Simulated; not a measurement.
Computed with DFT PBE, scalar-relativistic, plane waves, PAW. Cutoff 420 eV, Γ-centred meshes of about 0.25 Å⁻¹ or finer for metals and 0.3 Å⁻¹ for insulators (2π included), Gaussian smearing. Collinear spin where magnetic atoms keep a moment.

These are static total energies at zero pressure.

Two relaxed structures of VIn2S3:

A. (ferromagnetic moments up to 2.1 μB)

Space group C2/c (No. 15). a = 7.062 Å, b = 11.685 Å, c = 6.528 Å, α = 90.00°, β = 109.67°, γ = 90.00°
```csv
atom,site,symmetry,x,y,z
V,4e,2,0.5000,0.5802,0.7500
In,4e,2,0.5000,0.0832,0.2500
In,4e,2,0.5000,0.7459,0.2500
S,4c,-1,0.2500,0.7500,0.5000
S,8f,1,0.7973,0.9350,0.4965
```

B. (ferromagnetic moments up to 2.1 μB)

Space group P3m1 (No. 156). a = 3.758 Å, b = 3.758 Å, c = 12.129 Å, α = 90.00°, β = 90.00°, γ = 120.00°
```tsv
atom	site	symmetry	x	y	z
V	1a	3m.	0.0000	0.0000	0.0941
In	1b	3m.	0.3333	0.6667	0.6076
In	1b	3m.	0.3333	0.6667	0.3729
S	1c	3m.	0.6667	0.3333	0.7120
S	1c	3m.	0.6667	0.3333	0.2450
S	1b	3m.	0.3333	0.6667	0.0174
```

Question: Which is lower in energy, and by how much?

Answer: A is lower, by 40 meV/atom. A has V and In ordered on rock salt sites, space group C2/c (No. 15), 21.1 Å³/atom and no gap on its mesh; B has space group P3m1 (No. 156), 24.7 Å³/atom and no gap. Counting S atoms around In and V (those within 1.25 times the shortest such distance or 1.15 times the sum of covalent radii; a plus sign parts nearer from farther groups), A has V 4+2, In 4+2 and B has V 3+3, In 3. Both come from trial cells of a structure search, whose lowest cell (C2/m, 21.5 Å³/atom) lies 77 meV/atom below the lower of the two.

No dispersion correction is applied, so the spacing and binding between layers, chains or molecules are poorly described (P3m1), and this can change margins and order among such cells. No Hubbard U is applied to the 3d shell of V. The magnetic state reached may not be the lowest. Cells relaxed within their symmetry can be saddle points. Some structure types and database cells were kept out of the candidates from the start, so a known form may be missing.

Timing: 3 of the runs behind this (PBE cell relaxation; inputs of 6 to 12 atoms) took 11 to 24 min of wall time each, on one thread of Intel Xeon Platinum 8488C (Sapphire Rapids). Launch command: `dft run input.yaml --threads 1 --pin off --max-ram 2560MiB --backend cpu --events-out ev --progress --plain --runs-dir out`. The hosts were shared with other jobs. The program was a development build.
